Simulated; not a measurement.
Level of theory: DFT PBE, scalar-relativistic, plane waves, PAW. All cells share a 420 eV cutoff and Γ-centred k meshes spaced at most about 0.3 Å⁻¹ (about 0.25 or finer for metals, 2π included). No spin polarisation.

All energies are static (0 K, no zero-point motion).

Two relaxed structures of BeZn₄O:

A.

Space group P3m1 (No. 156). a = 2.653 Å, b = 2.653 Å, c = 28.877 Å, α = 90.00°, β = 90.00°, γ = 120.00°
```json
{"atom": "Be", "site": "1b", "symmetry": "3m.", "x": "0.3333", "y": "0.6667", "z": "0.0016"}
{"atom": "Be", "site": "1a", "symmetry": "3m.", "x": "0.0000", "y": "0.0000", "z": "0.1110"}
{"atom": "Zn", "site": "1a", "symmetry": "3m.", "x": "0.0000", "y": "0.0000", "z": "0.8736"}
{"atom": "Zn", "site": "1a", "symmetry": "3m.", "x": "0.0000", "y": "0.0000", "z": "0.2600"}
{"atom": "Zn", "site": "1b", "symmetry": "3m.", "x": "0.3333", "y": "0.6667", "z": "0.3470"}
{"atom": "Zn", "site": "1a", "symmetry": "3m.", "x": "0.0000", "y": "0.0000", "z": "0.4340"}
{"atom": "Zn", "site": "1b", "symmetry": "3m.", "x": "0.3333", "y": "0.6667", "z": "0.5219"}
{"atom": "Zn", "site": "1a", "symmetry": "3m.", "x": "0.0000", "y": "0.0000", "z": "0.6102"}
{"atom": "Zn", "site": "1b", "symmetry": "3m.", "x": "0.3333", "y": "0.6667", "z": "0.6983"}
{"atom": "Zn", "site": "1c", "symmetry": "3m.", "x": "0.6667", "y": "0.3333", "z": "0.7862"}
{"atom": "O", "site": "1a", "symmetry": "3m.", "x": "0.0000", "y": "0.0000", "z": "0.0015"}
{"atom": "O", "site": "1b", "symmetry": "3m.", "x": "0.3333", "y": "0.6667", "z": "0.1111"}
```

B.

Space group P3m1 (No. 156). a = 2.645 Å, b = 2.645 Å, c = 15.479 Å, α = 90.00°, β = 90.00°, γ = 120.00°
```json
{"atom": "Be", "site": "1b", "symmetry": "3m.", "x": "0.3333", "y": "0.6667", "z": "0.0176"}
{"atom": "Zn", "site": "1a", "symmetry": "3m.", "x": "0.0000", "y": "0.0000", "z": "0.7803"}
{"atom": "Zn", "site": "1b", "symmetry": "3m.", "x": "0.3333", "y": "0.6667", "z": "0.2932"}
{"atom": "Zn", "site": "1b", "symmetry": "3m.", "x": "0.3333", "y": "0.6667", "z": "0.6179"}
{"atom": "Zn", "site": "1a", "symmetry": "3m.", "x": "0.0000", "y": "0.0000", "z": "0.4553"}
{"atom": "O", "site": "1a", "symmetry": "3m.", "x": "0.0000", "y": "0.0000", "z": "0.0177"}
```

Task: Which would you expect to be lower, and how large is the difference?

Result: A is lower, by 15 meV/atom. A has space group P3m1 (No. 156), 14.7 Å³/atom and no gap on its mesh; B has space group P3m1 (No. 156), 15.6 Å³/atom and no gap. Counting Be or Zn atoms around O (for each partner element, those within 1.25 times its shortest distance or 1.15 times the sum of covalent radii, where it is the nearest in units of that sum or under 1.3), A and B both have O 3. Both come from invented guesses.

The k mesh leaves some 4 meV/atom of noise in the energy of each metallic cell. Cells relaxed within their symmetry can be saddle points.
